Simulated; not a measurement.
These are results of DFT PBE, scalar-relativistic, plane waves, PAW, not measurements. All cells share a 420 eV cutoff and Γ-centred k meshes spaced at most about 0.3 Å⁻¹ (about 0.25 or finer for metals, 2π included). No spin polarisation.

Temperature and zero-point effects are left out.

Two forms of Ti3Al4Ni were relaxed alike.

A.

```
CELL_PARAMETERS angstrom
6.27637 0.00000 0.00000
0.00000 6.27637 0.00000
0.00000 0.00000 3.09174
ATOMIC_POSITIONS crystal
Ti 0.50000 0.00000 0.50000
Ti 0.50000 0.50000 0.50000
Ti 0.00000 0.50000 0.50000
Al 0.22348 0.77652 0.00000
Al 0.22348 0.22348 0.00000
Al 0.77652 0.77652 0.00000
Al 0.77652 0.22348 0.00000
Ni 0.00000 0.00000 0.50000
```

B.

```
CELL_PARAMETERS angstrom
-3.12460 3.12460 3.12460
3.12460 -3.12460 3.12460
3.12460 3.12460 -3.12460
ATOMIC_POSITIONS crystal
Ti 0.00000 0.50000 0.50000
Ti 0.50000 0.50000 0.00000
Ti 0.50000 0.00000 0.50000
Al 0.50000 0.00000 0.00000
Al 0.00000 0.00000 0.50000
Al 0.50000 0.50000 0.50000
Al 0.00000 0.50000 0.00000
Ni 0.00000 0.00000 0.00000
```

Problem. Which form is favoured at zero pressure, and by what margin per atom?

Solution. A is lower, by 79 meV/atom. A has space group P4/mmm (No. 123), 15.2 Å³/atom and no gap on its mesh; B has space group Im-3m (No. 229), 15.3 Å³/atom and no gap. Counting all near atoms (those within 1.25 times the shortest distance at each site; a plus sign parts nearer from farther groups; a slash parts the counts of unlike sites), A has Ti 14/8+6, Al 12, Ni 8+6 and B has Ti 8+6, Al 8+6, Ni 8+6. In A, Ti on a site of symmetry mmm is surrounded by 8 Al at 2.71 Å, 4 Ti at 3.09–3.14 Å and 2 Ni at 3.14 Å; Al has 2 Ni at 2.51 Å, 4 Ti at 2.71 Å, 2 Al at 2.81 Å, 2 Ti at 2.90 Å and 2 Al at 3.09 Å; around Ni lie 8 Al at 2.51 Å, 2 Ni at 3.09 Å and 4 Ti at 3.14 Å; 1 more site not described. In B, Ti is surrounded by 8 Al at 2.71 Å, 2 Ni at 3.12 Å and 4 Ti at 3.12 Å; Al has 2 Ni at 2.71 Å, 6 Ti at 2.71 Å and 6 Al at 3.12 Å; Ni is surrounded by 8 Al at 2.71 Å and 6 Ti at 3.12 Å. Both come from invented guesses. The lowest form computed isn't among them: it has space group P4/mmm (No. 123), 15.2 Å³/atom and lies 59 meV/atom below the best shown. Checks on A: imaginary modes on a 1×1×2 q mesh (to 28i cm⁻¹).

A magnetic state wasn't ruled out in cells without spin, among them P4/mmm. Cells relaxed within their symmetry can be saddle points. Some candidate types were left out of the draw beforehand, so a known form may be missing.
